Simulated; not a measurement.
## Relaxing zinc (A15)

Computed with an electronic-structure code, DFT, r2SCAN, plane waves (500 eV) with PAW, scalar-relativistic. (PAW data from PBE, frozen cores regenerated.)

k-point mesh 5×5×5, Fermi-Dirac smearing 0.1 eV, no spin polarisation. Cell and atoms relax.

Starting structure:

```yaml
crystal:
  lattice:
    - [4.9553948694, 0.0, 0.0]
    - [0.0, 4.9553948694, 0.0]
    - [0.0, 0.0, 4.9553948694]
  atoms:
    - { symbol: Zn, position: [0.0, 0.0, 0.0] }
    - { symbol: Zn, position: [0.5, 0.5, 0.5] }
    - { symbol: Zn, position: [0.25, 0.0, 0.5] }
    - { symbol: Zn, position: [0.75, 0.0, 0.5] }
    - { symbol: Zn, position: [0.5, 0.25, 0.0] }
    - { symbol: Zn, position: [0.5, 0.75, 0.0] }
    - { symbol: Zn, position: [0.0, 0.5, 0.25] }
    - { symbol: Zn, position: [0.0, 0.5, 0.75] }
hamiltonian:
  xc: r2scan
  pseudopotentials:
    kind: paw
    paw:
      Zn: "pseudopotentials/Zn.paw"
basis:
  ecutwfc: 500
  fft_grid_basis: typed
kpoints:
  mp_grid: { grid: [5, 5, 5], shift: [0, 0, 0] }
magnetization:
  spin_polarized: false
scf:
  occupations: { method: fermi_dirac, width: 0.1 }
relax:
  max_steps: 60
  f_tol: 0.01
  cell: {}
```

**Question.** The pressure at the start is -4.0 GPa. By how much does the volume change?

**Answer.** From 15.21 to 14.45 Å³ per atom, -5.0 %. The final cell has a = 4.871 Å.

**Question.** How much energy does the relaxation gain?

**Answer.** 10.1 meV per atom.

Time and hardware: the r2SCAN relaxation behind this (8 atoms in its input) needed 49 s on 2 threads (processor not recorded). The program was a development build.
